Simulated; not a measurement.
Sr2Bi2Se3O2 — Sr-87 NMR of the central transition

Cell: a structure deposited in the COD whose atoms were relaxed with PBE, the cell held.

```cif
data_Sr2Bi2Se3O2
_symmetry_space_group_name_H-M 'C2/m'
_symmetry_Int_Tables_number 12
_cell_length_a 13.4373
_cell_length_b 4.0848
_cell_length_c 9.4995
_cell_angle_alpha 90.000
_cell_angle_beta 122.861
_cell_angle_gamma 90.000
loop_
_atom_site_label
_atom_site_type_symbol
_atom_site_symmetry_multiplicity
_atom_site_Wyckoff_symbol
_atom_site_fract_x
_atom_site_fract_y
_atom_site_fract_z
Sr Sr 4 i 0.1068 0.0000 0.8979
Bi Bi 4 i 0.3087 0.0000 0.3666
Se9 Se 2 c 0.0000 0.0000 0.5000
Se11 Se 4 i 0.3743 0.0000 0.7825
O O 4 i 0.6875 0.0000 0.8527
```

One atom of each set is listed; the run and its k-mesh use a cell of 18 atoms with edges of 9.50, 4.08, 13.44 Å.

Level of theory: DFT, r2SCAN, plane waves and PAW, scalar-relativistic, 500 eV cutoff, Γ-centred 3×6×2 k-points, Fermi–Dirac smearing 0.02 eV.

Sr-87 has I = 9/2 and Q = 305.0 mb (Pyykkö 2018); at 35.2 T its Larmor frequency is ν₀ = 65.2 MHz. Only the quadrupole interaction is simulated: positions count from each site's isotropic chemical shift, and shift anisotropy, dipolar and J coupling are left out.

Problem. Give C_Q, η, the quadrupolar product P_Q = |C_Q|(1 + η²/3)^½, the second-order isotropic shift and the breadth of the pattern (static powder) for each Sr site.

Solution. 

| site | first shell | C_Q (MHz) | η | P_Q (MHz) | δ_QIS (ppm) | breadth (kHz) |
| --- | --- | --- | --- | --- | --- | --- |
| Sr | 3 O at 2.46–2.48 Å, 5 Se at 3.23–3.55 Å; also 2 Sr at 3.83 Å | 44.3 | 0.47 | 45.9 | -689 | 309 |

δ_QIS = −(ν_Q²/30ν₀²)[I(I+1) − 3/4](1 + η²/3) × 10⁶ ppm with ν_Q = 3|C_Q|/[2I(2I−1)]; it falls as 1/B₀² in ppm, and the breadth as 1/B₀ in kHz.

The largest force is 0.4 eV/Å, so the atoms aren't at the calculated equilibrium and relaxing them would move these values. Without spin–orbit coupling (the program notes it for Sr) the gradients can shift by some per cent, and by up to a factor of two, as the program warns.

Hardware: 1 thread of AMD EPYC 9B45 (Zen 5) (x86_64; 8 cores open to the job, memory cap 3.0 GiB, no GPU), a shared host with a load of 0.1 a core. Wall time 52 s, CPU time 52 s, peak memory 2 GiB.
